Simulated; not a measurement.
**Relaxing KAs₂**

Method: DFT PBE, scalar-relativistic, plane waves, PAW. Cutoff 420 eV, Γ-centred k mesh, Gaussian smearing, no spin polarisation in the final step.

KAs₂ was placed on the sites of a reported Th2Ag cell (I4/mcm, No. 140), with K in place of Ag, As in place of Th, at a guessed volume.

```xyz
6
Lattice="-3.7588 3.7588 2.8938 3.7588 -3.7588 2.8938 3.7588 3.7588 -2.8938" Properties=species:S:1:pos:R:3 pbc="T T T"
K     0.0000    0.0000    4.3407
K     0.0000    0.0000    1.4469
As    4.9504    1.1916    0.0000
As    2.5673    1.1916    2.8938
As   -1.1916    2.5673    2.8938
As    1.1916    2.5673    0.0000
```

Steps on the 4×4×4 mesh (6 atoms). 8 of 8 steps are shown, and the free energy counts from the last. Trial steps that were taken back and renewals of the plane-wave basis can be among the rows.

```
step  ΔF (meV/atom) V (Å³/atom) P (GPa) largest force component (eV/Å)
   1          644.5        27.26    -0.72                           0.562
   2          452.3        26.57    -1.23                           1.455
   3          153.6        26.35    -0.40                           1.615
   4           78.7        26.25     5.37                           1.586
   5           10.7        28.66    -0.96                           0.563
   6            0.6        29.00    -0.32                           0.080
   7            0.2        28.77     0.01                           0.009
   8            0.0        28.77     0.03                           0.009
```

Steps on the 8×8×8 mesh (6 atoms). 5 of 5 steps are shown, and the free energy counts from the last.

| step | ΔF (meV/atom) | V (Å³/atom) | P (GPa) | largest force component (eV/Å) |
| --- | --- | --- | --- | --- |
| 1 | 9.7 | 28.77 | 0.40 | 0.062 |
| 2 | 0.9 | 29.07 | 0.14 | 0.084 |
| 3 | 0.3 | 29.46 | 0.15 | 0.103 |
| 4 | 0.1 | 29.42 | 0.01 | 0.001 |
| 5 | 0.0 | 29.42 | 0.01 | 0.001 |

A final relaxation ran on a 8×8×8 mesh. The relaxed crystal, I4/mcm (No. 140):

```
K As
1.0
    -3.91862    3.91862    2.87388
     3.91862   -3.91862    2.87388
     3.91862    3.91862   -2.87388
K As
2 4
Direct
  0.75000 0.75000 0.00000
  0.25000 0.25000 0.00000
  0.10456 0.60456 0.70913
  0.60456 0.89544 0.50000
  0.89544 0.39544 0.29087
  0.39544 0.10456 0.50000
```

For KAs₂, the volume per atom is 29.42 Å³ and the density is 3.55 g/cm³. The energy over the elements is 0.14 eV/atom and the gap on the 8×8×8 mesh is 0 eV (a metal).

The zero of energy is the elements' standard structures at the same level; no fitted shifts are applied.

The final run used a 8×8×8 mesh on its 6-atom cell and 0.10 eV smearing. The k mesh leaves about 4 meV/atom of noise in metals.

A structure relaxed within its symmetry needn't be a true minimum.

Cost: 3 runs of about 3.3 core-minutes in all, on Arm Neoverse V1 (shared hosts).